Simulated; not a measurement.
Input

```yaml
crystal:
  lattice:
    - [2.4374161623, 0.0, 0.0]
    - [0.0, 2.4374161623, 0.0]
    - [0.0, 0.0, 2.4374161623]
  atoms:
    - { symbol: Ni, position: [0.0, 0.0, 0.0], spin: 0.634 }
hamiltonian:
  xc: revpbe
  pseudopotentials:
    kind: paw
    paw:
      Ni: "pseudopotentials/Ni.paw"
basis:
  ecutwfc: 420
  fft_grid_basis: typed
kpoints:
  mp_grid: { grid: [15, 15, 15], shift: [0, 0, 0] }
magnetization:
  spin_polarized: true
scf:
  occupations: { method: fermi_dirac, width: 0.05 }
  lower_state_search: "off"
output:
  stress: true
```

Terminal output

```
Engine: dft, aarch64-unknown-linux-gnu
Pseudopotentials: kind: paw
Pseudopotential: Ni, paw, valence charge 18, recommended cutoff 420 eV (normal) 
Functional definition: revPBE
  parameter kappa = 1.245
  parameter beta = 0.06672455060314922
  exchange = pbe_x(kappa = kappa, mu = beta*pi^2/3)
  correlation = pbe_c(beta = beta)
Crystal: 1 atoms, lattice volume = 14.481 Å³
Basis set: ecut = 420 eV, 257 PW (Γ)
Bands: 14, of which v1, the nominal top of the filled ones, is band 9 counted from 1 (8 counted from 0)
Symmetry: 48 space group operations
Space group: Pm-3m (ITA 221), of the structure as read, at distance tolerance 2.4e-5 Å
Magnetic group: BNS 221.92 (UNI 1594), of the structure as read, at distance tolerance 2.4e-5 Å
k-points: 120 of 3375
Non-local potential: Ni, projectors of the file, l = 0: 3, l = 1: 2, l = 2: 3, l = 3: 1
PAW form: soft (Blöchl's): semilocal exchange-correlation on the pseudo side does not see the compensation charge
PAW frozen core: Ni, regenerated for the run's functional, and the local potential with it (the file was generated under x = pbe(κ = 0.804, μ = 0.2195149727645171), c = pbe(β = 0.06672455060314922))
PAW one-centre angular grid: Ni, 590 points (default); XC on 64 Gauss nodes
Initial density: superposition of atomic densities (chi_scale 0.1, normalization cell)
Starting moments: Σ|m| = 0.634 μB on 1 of 1 site
Initial wavefunctions: pseudopotential atomic-orbital guess
Functional: x = revpbe(κ = 1.245, μ = 0.2195149727645171), c = pbe(β = 0.06672455060314922)
SCF iter   1: F=—  HF=-5842.730712 eV  |F-HF|=—  |Δ(HF+E_count)|=         —  Δρ=6.65e-2 (↑6.65e-2 ↓5.98e-2)  dr2=1.42e0  dr2_m=2.95e-3  M=0.564 μB ∫|m|=0.573 μB  β_m=0.30  ethr=3.10e-3  ⟨swp⟩=5.6  Hψ=17067  notcnv=0
SCF iter   2: F=—  HF=-5842.576708 eV  |F-HF|=—  |Δ(HF+E_count)|=   1.54e-1  Δρ=1.79e-2 (↑1.79e-2 ↓8.07e-3)  dr2=5.06e-2  dr2_m=1.14e-2  M=0.613 μB ∫|m|=0.626 μB  β_m=1.00  ethr=3.10e-3  ⟨swp⟩=2.9  Hψ=7434  notcnv=0  defer=105
SCF iter   3: F=—  HF=-5842.558064 eV  |F-HF|=—  |Δ(HF+E_count)|=   1.86e-2  Δρ=1.17e-2 (↑1.17e-2 ↓5.53e-3)  dr2=3.57e-2  dr2_m=1.89e-3  M=0.619 μB ∫|m|=0.653 μB  β_m=1.00  ethr=2.81e-4  ⟨swp⟩=2.0  Hψ=4671  notcnv=0  defer=105
SCF iter   4: F=—  HF=-5842.540692 eV  |F-HF|=—  |Δ(HF+E_count)|=   1.74e-2  Δρ=7.20e-3 (↑2.16e-3 ↓7.20e-3)  dr2=2.04e-3  dr2_m=2.73e-3  M=0.646 μB ∫|m|=0.687 μB  β_m=1.00  ethr=1.98e-4  ⟨swp⟩=2.3  Hψ=4703  notcnv=0  defer=105
SCF iter   5: F=—  HF=-5842.543271 eV  |F-HF|=—  |Δ(HF+E_count)|=   2.58e-3  Δρ=4.89e-3 (↑1.10e-3 ↓4.89e-3)  dr2=1.53e-3  dr2_m=9.53e-4  M=0.663 μB ∫|m|=0.707 μB  β_m=1.00  ethr=1.13e-5  ⟨swp⟩=1.8  Hψ=4225  notcnv=0  defer=105
SCF iter   6: F=—  HF=-5842.546247 eV  |F-HF|=—  |Δ(HF+E_count)|=   2.98e-3  Δρ=2.97e-3 (↑2.97e-3 ↓1.26e-3)  dr2=2.76e-4  dr2_m=5.58e-4  M=0.675 μB ∫|m|=0.722 μB  β_m=0.30  ethr=8.53e-6  ⟨swp⟩=2.0  Hψ=5541  notcnv=0  defer=105
Mixer restart at iter 6: flushing history
spin-set hold released at iteration 6 (site moments contracting): the magnetisation degrees of freedom join the quasi-Newton model from the next iteration; the mixer history was flushed
SCF iter   7: F=—  HF=-5842.549030 eV  |F-HF|=—  |Δ(HF+E_count)|=   2.78e-3  Δρ=3.52e-3 (↑3.22e-3 ↓3.52e-3)  dr2=1.87e-5  dr2_m=1.51e-3  M=0.688 μB ∫|m|=0.736 μB  β_m=0.65  ethr=1.53e-6  ⟨swp⟩=2.0  Hψ=4489  notcnv=0  defer=105
SCF iter   8: F=—  HF=-5842.552264 eV  |F-HF|=—  |Δ(HF+E_count)|=   3.23e-3  Δρ=6.36e-3 (↑6.36e-3 ↓2.95e-3)  dr2=1.02e-3  dr2_m=2.82e-3  M=0.712 μB ∫|m|=0.763 μB  β_m=0.82  ethr=1.04e-7  ⟨swp⟩=2.5  Hψ=5877  notcnv=0  defer=105
SCF iter   9: F=—  HF=-5842.553737 eV  |F-HF|=—  |Δ(HF+E_count)|=   1.47e-3  Δρ=7.78e-3 (↑2.47e-3 ↓7.78e-3)  dr2=2.65e-3  dr2_m=3.37e-3  M=0.746 μB ∫|m|=0.800 μB  β_m=0.29  ethr=1.04e-7  ⟨swp⟩=3.0  Hψ=7813  notcnv=0  defer=105
SCF iter  10: F=—  HF=-5842.553420 eV  |F-HF|=—  |Δ(HF+E_count)|=   3.16e-4  Δρ=1.93e-3 (↑1.76e-3 ↓1.93e-3)  dr2=5.26e-6  dr2_m=4.48e-4  M=0.766 μB ∫|m|=0.824 μB  β_m=0.66  ethr=1.04e-7  ⟨swp⟩=2.7  Hψ=7027  notcnv=0  defer=105
SCF iter  11: F=—  HF=-5842.554462 eV  |F-HF|=—  |Δ(HF+E_count)|=   1.04e-3  Δρ=1.69e-3 (↑1.69e-3 ↓1.24e-3)  dr2=4.35e-5  dr2_m=2.56e-4  M=0.815 μB ∫|m|=0.882 μB  β_m=0.90  ethr=2.92e-8  ⟨swp⟩=3.3  Hψ=7389  notcnv=0  defer=105
SCF iter  12: F=—  HF=-5842.554491 eV  |F-HF|=—  |Δ(HF+E_count)|=   2.88e-5  Δρ=6.84e-4 (↑3.63e-4 ↓6.84e-4)  dr2=9.21e-6  dr2_m=3.59e-5  M=0.804 μB ∫|m|=0.870 μB  β_m=0.95  ethr=2.92e-8  ⟨swp⟩=2.0  Hψ=5619  notcnv=0  defer=102
SCF iter  13: F=—  HF=-5842.554505 eV  |F-HF|=—  |Δ(HF+E_count)|=   1.34e-5  Δρ=1.05e-4 (↑9.44e-5 ↓1.05e-4)  dr2=1.59e-7  dr2_m=1.07e-6  M=0.807 μB ∫|m|=0.874 μB  β_m=0.97  ethr=2.92e-8  ⟨swp⟩=2.1  Hψ=5345  notcnv=0  defer=101
SCF iter  14: F=—  HF=-5842.554505 eV  |F-HF|=—  |Δ(HF+E_count)|=   8.20e-7  Δρ=5.51e-5 (↑4.59e-5 ↓5.51e-5)  dr2=2.24e-8  dr2_m=2.97e-7  M=0.808 μB ∫|m|=0.875 μB  β_m=0.99  ethr=5.56e-10  ⟨swp⟩=4.0  Hψ=10865  notcnv=0
iter 15 did not close the SCF: its close was put off for a magnetic moment that had not settled (scf_convergence_deferred on its scf_iter line)
SCF iter  15: F=-5842.554505 eV  HF=-5842.554505 eV  |F-HF|=1.02e-9  |Δ(HF+E_count)|=   4.06e-8  Δρ=1.98e-5 (↑1.61e-5 ↓1.98e-5)  dr2=2.77e-9  dr2_m=3.79e-8  M=0.808 μB ∫|m|=0.875 μB  β_m=0.98  ethr=1.24e-10  ⟨swp⟩=3.1  Hψ=8506  notcnv=0
SCF iter  16: F=-5842.554505 eV  HF=-5842.554505 eV  |F-HF|=9.55e-11  |Δ(HF+E_count)|=   5.58e-9  Δρ=3.06e-6 (↑2.91e-6 ↓3.06e-6)  dr2=1.20e-10  dr2_m=9.73e-10  M=0.808 μB ∫|m|=0.875 μB  ethr=1.54e-11  ⟨swp⟩=1.7  Hψ=9743  notcnv=0
SCF 1 converged in 16 iterations: F = -5842.554505 eV  dr2 = 1.20e-10
SCF converged after 16 iterations
Magnetization: 0.8081 μB (9.4040 up, 8.5960 down)
Absolute magnetization: 0.8749 μB (∫|ρ↑−ρ↓|, with the PAW one-centre terms)
Spin contamination: 0.0081 ħ² per cell (⟨S²⟩ above its minimum at these occupations)
Per-site moments (μB) at R_I (Å): [(0.8393108759035616, 1.0054341669487499)]
Free energy (F): -5842.554505 eV
Harris-Foulkes:  -5842.554505 eV  (|F-HF|=9.55e-11)
Internal energy: -5842.534640 eV  (E = F + TS)
E sigma→0 (E₀):  -5842.544573 eV
Entropy (-TS):   -0.019866 eV (-19.866 meV/atom)
Fermi energy:    12.631570 eV
--- Per-component energies (eV) ---
  E_band       = -376.646727
  E_kinetic    = 279.925634
  E_local      = -3995.986704  (includes V_loc(G=0)·N_el)
  E_nonlocal   = 640.207364
  E_hartree    = 1668.847320
  E_xc         = -82.666510
  E_vxc        = -106.311058  (∫ρ·V_xc dr)
  E_paw        = -1637.379561  (= ΣΔE_a)
  E_vpaw       = -532.177448  (= ΣTr[D̂ρ^β])
  E_aug_tail   = 0.000484  (compensation charges beyond the density's cutoff)
  E_ewald      = -2715.451185
  E_core_change = -0.031482  (= ΣΔE_core)
  E_smearing   = -0.019866  (= −TS)
  E_closure    = -0.000000  (closes the sum)
  Σ components = -5842.554505   (vs F -5842.554505, Δ=0.00e0)
--- Stress (GPa, compression-positive) ---
      -10.370451       0.000000       0.000000
        0.000000     -10.370451       0.000000
        0.000000       0.000000     -10.370451
  P = ⅓ Tr σ = -10.3705 GPa (-103.705 kbar)
```

Run time: the revPBE equation of state behind this took 3.1 s (wall time) on 2 threads of Arm Neoverse V1. The host was shared, and the program was a development build.
